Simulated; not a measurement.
# Strain and the gap of AlP (wurtzite)

AlP in the wurtzite structure, relaxed with r2SCAN. The symmetry is P6_3mc (No. 186, hexagonal); a = 3.867 Å, c = 6.352 Å in the conventional setting, 20.56 Å³ an atom. Al has 4 P at 2.37–2.38 Å; P has 4 Al at 2.37–2.38 Å.

The axes x, y and z are those of this cell:
```yaml
crystal:
  lattice:
    - [3.86657, 0.00000, 0.00000]
    - [-1.93328, 3.34855, 0.00000]
    - [0.00000, 0.00000, 6.35211]
  atoms:
    - { symbol: Al, position: [0.33333, 0.66667, 0.00016] }
    - { symbol: Al, position: [0.66667, 0.33333, 0.50016] }
    - { symbol: P, position: [0.33333, 0.66667, 0.37484] }
    - { symbol: P, position: [0.66667, 0.33333, 0.87484] }
```

Unstrained: PBE gives an indirect gap of 1.951 eV, from Γ to M; the least direct gap is 2.409 eV at Γ. r2SCAN gives an indirect gap of 2.300 eV, from Γ to M; the least direct gap is 2.912 eV at Γ. HSE06 gives an indirect gap of 2.668 eV, from Γ to M; the least direct gap is 3.226 eV at Γ. Meshes: PBE 12×12×4, r2SCAN 12×12×4, HSE06 6×6×4. Strains are changes of length per length, and xy shears are angles. After each strain the atoms were relaxed again with r2SCAN within the symmetry that the strain leaves, so tilts or polar shifts that break it weren't tested; points keep the names that they have in the unstrained zone. Spin-unpolarised throughout. Whether this structure exists isn't addressed.

Changes of the least gap in eV (an overlap counts as a negative gap):
```csv
strain,volume change (%),space group,PBE,r2SCAN,HSE06,"energy rise, r2SCAN (meV/atom)"
isotropic -1.5 % on every length,-4.4,P6_3mc,-0.047,-0.041,-0.042,12.3
"epitaxial +3.0 % in the xy plane, free normal strain -1.33 %",+4.7,P6_3mc,-0.248,-0.271,-0.254,22.5
"xy shear, engineering strain (angle) +5.0 %",-0.1,P2_1,-0.458,-0.482,-0.477,8.2
```

Isotropic -1.5 % on every length. HSE06: the gap goes from 2.668 to 2.626 eV (-0.042 eV); with r2SCAN the top three valence levels at Γ, grouped 2+1 from the top over 126 meV, become 2+1 over 136 meV. Stress change with r2SCAN, compression positive: xx +4.47, yy +4.47, zz +4.53 GPa. For HSE06, dE_g/d ln V = 0.9 eV over this step.

Epitaxial +3.0 % in the xy plane, free normal strain -1.33 %. HSE06: the gap goes from 2.668 to 2.414 eV (-0.254 eV); with r2SCAN the top three valence levels at Γ, grouped 2+1 from the top over 126 meV, become 1+2 over 173 meV. Stress change with r2SCAN, compression positive: xx -5.59, yy -5.59, zz 0.00 GPa.

Xy shear, engineering strain (angle) +5.0 %. HSE06: the gap goes from 2.668 to 2.191 eV (-0.477 eV); the M points, equivalent before, split by 644 meV, and the conduction bottom lies at those like (1/2, 1/2, 0); with r2SCAN the top three valence levels at Γ, grouped 2+1 from the top over 126 meV, become 1+1+1 over 318 meV. Stress change with r2SCAN, compression positive: xx -0.10, yy +0.17, zz -0.09, xy -2.57 GPa.

The meshes of the hybrids are coarse, so their gaps aren't converged to the digits shown.

The splittings at Γ are without spin-orbit coupling, which regroups them where it is of like size or larger.

Wall times with 4 atoms in the input: PBE single point (4 runs), 4 to 15 s each; r2SCAN single point (4 runs), 9.5 to 34 s each; HSE06 single point (4 runs), 72 s to 2.3 min each. They ran on 4 threads of Arm Neoverse N1. Launch command: `dft run input.yaml --threads 4 --pin off --max-ram 4608MiB --backend cpu --events-out ev --progress --plain --runs-dir out`. The times give a sense of scale, and aren't a controlled comparison. The hosts were shared, and the program was a development build.
